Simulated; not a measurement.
MgZn$_{2}$O$_{3}$ (I4/mmm) at 3 levels of theory

One geometry, relaxed with PBE; plane waves with PAW potentials, scalar-relativistic. No spin polarisation. Gaps are the least over mesh and band path; pressure is positive in compression, and isn't given for hybrids.

```cif
data_structure
_symmetry_space_group_name_H-M 'P 1'
_symmetry_Int_Tables_number 1
_cell_length_a 6.8004
_cell_length_b 6.8004
_cell_length_c 6.8004
_cell_angle_alpha 154.097
_cell_angle_beta 154.097
_cell_angle_gamma 36.959
_cell_volume 59.93
loop_
_atom_site_label
_atom_site_type_symbol
_atom_site_fract_x
_atom_site_fract_y
_atom_site_fract_z
_atom_site_occupancy
Mg1 Mg 0.00000 0.00000 0.00000 1
Zn1 Zn 0.66735 0.66735 0.00000 1
Zn2 Zn 0.33265 0.33265 0.00000 1
O1 O 0.83461 0.83461 0.00000 1
O2 O 0.50000 0.50000 0.00000 1
O3 O 0.16539 0.16539 0.00000 1
```

```
 level  cutoff (eV)    k mesh  gap (eV)  pressure (GPa)
   PBE          420  12×12×12      1.42             0.0
r2SCAN          500  12×12×12      2.06            -6.9
 HSE06          420  10×10×10      3.17               -
```

It was reached by relaxing an invented guess, and it needn't be the stable form of this composition.

Wall-clock times with 6 atoms in the input, where recorded: PBE cell relaxation, 8 s; PBE single point, 28 s; r2SCAN single point, 28 s; HSE06 single point, 4.7 min. They ran on 4 threads of Arm Neoverse V2 or Intel Xeon 6975P-C (Granite Rapids). Each time covers all that its run computed. The hosts were shared, so the times are rough. The program was a development build.
